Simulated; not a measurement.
The system is CuO.

```
CELL_PARAMETERS angstrom
3.28802 0.00000 0.00000
-1.64401 2.84751 0.00000
0.00000 0.00000 5.38502
ATOMIC_POSITIONS crystal
Cu 0.66667 0.33333 0.00000
Cu 0.33333 0.66667 0.50000
O 0.66667 0.33333 0.62520
O 0.33333 0.66667 0.12520
```

Measurements of this composition are mostly on another form, of space group No. 15.

Base run:

| Quantity | Value |
| --- | --- |
| Program | unnamed code |
| Functional | PBE |
| Potentials or basis | built-in PAW |
| Cutoff | 420 eV (not typed: the program's choice for these potentials) |
| k mesh | 9 × 9 × 5 |
| Occupations | fermi-dirac, width 0.05 eV |
| Spin | no spin polarisation |
| Hubbard terms | Cu d U = 3 eV |

Its results: band gap on the k mesh none (metal or under the smearing width); pressure -7.7 GPa; largest force 0.070 eV/Å.

Task: The run is repeated on the same cell with these changes: hubbard terms from Cu d U = 3 eV to Cu d U = 1 eV. What comes out?

Result: Band gap on the k mesh none (metal or under the smearing width); pressure -8.7 GPa; largest force 0.073 eV/Å.

Caveats: the run has no spin polarisation; U without spin polarisation on a metal has little footing.

Run times: of two timed runs behind this (PBE+U band structure; inputs of 4 atoms), the shorter needed 10 s of wall time and the longer 11 s, on 2 threads of Arm Neoverse V1. The hosts were shared, so the times are rough. The program was a development build.
